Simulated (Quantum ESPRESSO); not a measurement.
Runs of Quantum ESPRESSO 7.5 on BPt. The structure is tetragonal, space group I4/mmm (No. 139). Conventional cell: a = 3.223 Å, b = 3.223 Å, c = 4.503 Å, α = 90.00°, β = 90.00°, γ = 90.00°. B (site symmetry 4/mmm) has 6 Pt at 2.25 to 2.28 Å as nearest neighbours. Pt (site symmetry 4/mmm) has 6 B at 2.25 to 2.28 Å as nearest neighbours. The cell was built by a generator and needn't be a form met in nature.

```tsv
task	level	potentials or basis	cell	k mesh	cutoff (eV)	smearing	k mesh for the Wannier functions	form of the LDA correlation	rVV10 parameter b	gap on the mesh (eV)	pressure (GPa)
Wannier functions	PBEsol	PseudoDojo 0.4.1 SR PBEsol standard	as given	10 × 10 × 10	1143	fermi-dirac 0.05 eV	7 × 7 × 7	-	-	none	-8.0
phonons	PBE+D2	JTH 2.0 PBE	relaxed	8 × 8 × 8	707	cold 0.2 eV	-	-	-	none	0.0
phonons	LDA	JTH 2.0 LDA	as given	10 × 10 × 10, shifted	707	gaussian 0.2 eV	-	PW92	-	none	(a)
phonons	rev-vdW-DF2	JTH 2.0 PBE	relaxed	8 × 8 × 8	707	cold 0.2 eV	-	-	-	none	0.0
phonons	PBE	unnamed-code NC SR PBE	relaxed	8 × 8 × 8	1143	cold 0.136 eV	-	-	-	none	0.0
phonons	PBE	JTH 2.0 PBE	relaxed	8 × 8 × 8	707	cold 0.2 eV	-	-	-	none	0.0
phonons	rPW86PBE+rVV10	JTH 2.0 PBE	relaxed	8 × 8 × 8	707	cold 0.2 eV	-	-	6.3	none	0.0
phonons	PBE+D3(BJ)	JTH 2.0 PBE	relaxed	8 × 8 × 8	707	cold 0.2 eV	-	-	-	none	0.0
```

Alike in all rows: no spin polarisation.

Fill in the values left out.

(a) -12.3.

Caveats: some modes are imaginary (some runs); the mesh is thin for the phonons of a metal (some runs); the cell relaxed to another space group than the one typed (some runs); pairwise dispersion overbinds metals, which lowers pressure and volume (some runs); the potentials were made for another functional, which shifts forces and pressure (some runs); the Wannier minimisation didn't converge (some runs); the cell is more than 3 GPa from zero pressure, which shifts response properties (some runs).

A k mesh can miss the band edges, and the runs leave out spin-orbit coupling on Pt.

A gap of «none» marks a metal or a gap under the smearing width.

Not every run made on this cell is shown here.

Run times: 8 timed runs behind this needed 4.9 to 48 min of wall time each (median 6.7 min), on one thread of various AMD EPYC, Arm Neoverse and Intel Xeon processors. Among them: PBE+D2 phonon run, 5.7 min; rev-vdW-DF2 phonon run, 9.4 min; LDA phonon run, 13 min; PBE phonon run (2 runs), 5.7 to 48 min each. Each time covers all that its run computed. The hosts were shared, so the times are rough.
